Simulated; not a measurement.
Crystal: NiF2.

```
Ni F
1.0
     2.87967    0.00000    0.00000
    -1.43983    2.49387    0.00000
     0.00000    0.00000    4.64550
Ni F
1 2
Cartesian
  0.0000 0.0000 0.0000
  0.0000 1.6626 1.1707
  1.4398 0.8313 3.4748
```

The cell comes from a database or a generator and needn't be the stable form of this composition.

Base run:

| Quantity | Value |
| --- | --- |
| Program | unnamed code |
| Functional | LDA |
| Potentials or basis | built-in PAW |
| Cutoff | 420 eV (not typed: the program's choice for these potentials) |
| k mesh | 7 × 7 × 4 |
| Occupations | gaussian, width 0.05 eV |
| Spin | collinear spin, random start |
| Starting moments | [0.52, 0.0, 0.0] μB |
| Hubbard terms | Ni d U = 7 eV |

Its results: band gap on the k mesh 4.77 eV, indirect (least direct gap 4.93 eV); pressure -5.6 GPa; net moment 2.00 μB per cell; site moments Ni +1.72; F +0.10 μB; largest force 1.420 eV/Å.

The run is repeated on the same cell with these changes: hubbard terms from Ni d U = 7 eV to Ni d U = 8 eV; moments at the start from [0.52, 0.0, 0.0] to [0.14, 0.0, 0.0]. What comes out?

Band gap on the k mesh 4.93 eV, indirect (least direct gap 5.03 eV); pressure -5.1 GPa; net moment 2.00 μB per cell; site moments Ni +1.74; F +0.09 μB; largest force 1.405 eV/Å.

Caveats: the magnetic or orbital state may not be the lowest; odd divisions of the mesh miss points on the zone boundary, where band edges often lie, so the gap on the mesh can be too wide; a cell with one magnetic atom can't hold antiferromagnetic order, which such compounds often take; the PAW data sets come from PBE, with cores solved anew for the run's functional, which leaves a small shift of forces and pressure; forces of over 1 eV/Å show positions far from the minimum, so gaps and moduli don't describe the material at rest.

A k mesh can miss the band edges.

Timing: two timed runs behind this (LDA+U single point; inputs of 3 atoms) needed 3.2 s of wall time each, on 2 threads of Intel Xeon Platinum 8488C (Sapphire Rapids). Launch command: `dft run input.yaml --threads 2 --pin off --max-ram 5632MiB --backend cpu --events-out ev --progress --plain --runs-dir out`. The hosts were shared with other jobs. The program was a development build.
